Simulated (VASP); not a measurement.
Li7F8 (a cell with a defect), 15 atoms in the cell. The cell holds a defect, 15 atoms: a = 5.669 Å, b = 5.669 Å, c = 5.669 Å, α = 60.00°, β = 60.00°, γ = 60.00°. The cell was built by a generator and needn't be a form met in nature.

* Program: VASP 6.6.1
* Task: single point
* Functional: PBE
* Potentials or basis: VASP PAW PBE potentials, release 64 (Li_sv, F)
* Cutoff: 520 eV
* k mesh: 4 × 4 × 4
* Occupations: gaussian, width 0.0105 eV
* Spin: collinear spin, typed start
* Starting moments: [0.0, 0.0, 0.0, 0.0, 0.0, 0.0, 0.0, 0.0, 0.1667, 0.1667, 0.1667, 0.1667, 0.1667, 0.1667, 0.0] μB
* Dipole correction: no
* Further INCAR settings: LREAL = Auto; ALGO = Normal; EDIFF = 1e-07; NBANDS = 56

Potentials or basis: VASP PAW PBE potentials, release 64 (Li_sv, F).

Run with:

```console
$ cat potpaw_PBE.64/Li_sv/POTCAR potpaw_PBE.64/F/POTCAR > POTCAR
$ mpirun -np 1 vasp_std > vasp.out
```

Hardware: 1 thread of Intel(R) Xeon(R) 6975P-C (Granite Rapids), with other jobs on the host.

**Question.** Estimate the wall time of this run.

**Answer.** Run time: 110 s on 1 thread of Intel(R) Xeon(R) 6975P-C (Granite Rapids), on a shared host, peak memory 0.33 GiB. Counts: scf iterations 18, k points 8.
